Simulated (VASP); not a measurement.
## CsCl in VASP 6.6.1, single-point calculation

INCAR

```
ISIF = 2
GGA = PE
NSW = 0
LWAVE = .FALSE.
ENCUT = 520
SIGMA = 0.1
IBRION = -1
LCHARG = .FALSE.
EDIFF = 1E-7
ISMEAR = 2
LASPH = .TRUE.
NBANDS = 15
PREC = Accurate
NELM = 120
LREAL = .FALSE.
AMIX = 0.05
```

KPOINTS

```
KPOINTS created by Atomic Simulation Environment
0
Gamma
6 6 6
0 0 0
```

POSCAR

```
Cs Cl
 1.0000000000000000
     0.0000000000000000    3.4553590948999999    3.5157281155000000
     3.4553590948999999    0.0000000000000000    3.5157281155000000
     3.4553590948999999    3.4553590948999999    0.0000000000000000
 Cs  Cl
   1   1
Cartesian
  0.0000000000000000  0.0000000000000000  0.0000000000000000
  3.4553590948999995  3.4553590948999995  3.5157281154999995
```

The recommended PBE PAW datasets give the neutral cell 16 valence electrons.

Command

```
mpirun -np 1 vasp_std
```

Question: Predict the outcome of this run.

Answer: It converged. Results: gap between bands v and c on the k mesh 4.96 eV; least direct gap on the k mesh 5.00 eV; pressure 0.8 GPa. Band v is the last that the valence electrons fill when counted band by band, and c is the next.

OSZICAR

```
N       E                     dE             d eps       ncg     rms          rms(c)
DAV:   1     0.949389112012E+02    0.94939E+02   -0.65883E+03   900   0.898E+02
DAV:   2     0.127619807394E+01   -0.93663E+02   -0.84762E+02  1339   0.160E+02
DAV:   3    -0.697293685756E+01   -0.82491E+01   -0.82037E+01  1180   0.512E+01
DAV:   4    -0.705946079100E+01   -0.86524E-01   -0.86490E-01  1075   0.642E+00
DAV:   5    -0.706056519399E+01   -0.11044E-02   -0.11044E-02  1222   0.746E-01    0.249E+00
DAV:   6    -0.695891877871E+01    0.10165E+00   -0.15719E-02  1131   0.667E-01    0.228E+00
DAV:   7    -0.659753456835E+01    0.36138E+00   -0.10354E+00  1068   0.517E+00    0.206E+00
DAV:   8    -0.660496161532E+01   -0.74270E-02   -0.58841E-02   949   0.138E+00    0.179E+00
DAV:   9    -0.663128115857E+01   -0.26320E-01   -0.45800E-02   900   0.143E+00    0.732E-01
DAV:  10    -0.662128998564E+01    0.99912E-02   -0.23429E-02  1145   0.757E-01    0.164E-01
DAV:  11    -0.662139145997E+01   -0.10147E-03   -0.65224E-04   998   0.152E-01    0.133E-01
DAV:  12    -0.662241431766E+01   -0.10229E-02   -0.85143E-04   914   0.185E-01    0.119E-01
DAV:  13    -0.662257509412E+01   -0.16078E-03   -0.28028E-04  1012   0.958E-02    0.428E-02
DAV:  14    -0.662256345344E+01    0.11641E-04   -0.66993E-06  1152   0.154E-02    0.262E-02
DAV:  15    -0.662254640112E+01    0.17052E-04   -0.69503E-05  1103   0.452E-02    0.746E-03
DAV:  16    -0.662254705654E+01   -0.65541E-06   -0.18836E-06  1019   0.911E-03    0.134E-02
DAV:  17    -0.662254698834E+01    0.68194E-07   -0.16550E-08   926   0.109E-03
   1 F= -.66225470E+01 E0= -.66232939E+01  d E =0.298782E-02
```

On sound settings PBE gives a gap of 4.96 eV on its mesh and a pressure of 0.8 GPa for the intended cell.

The VASP run behind this (2 atoms in its input) took 50 s of wall time on one MPI rank of Intel Xeon Platinum 8488C. The host was shared with other jobs.
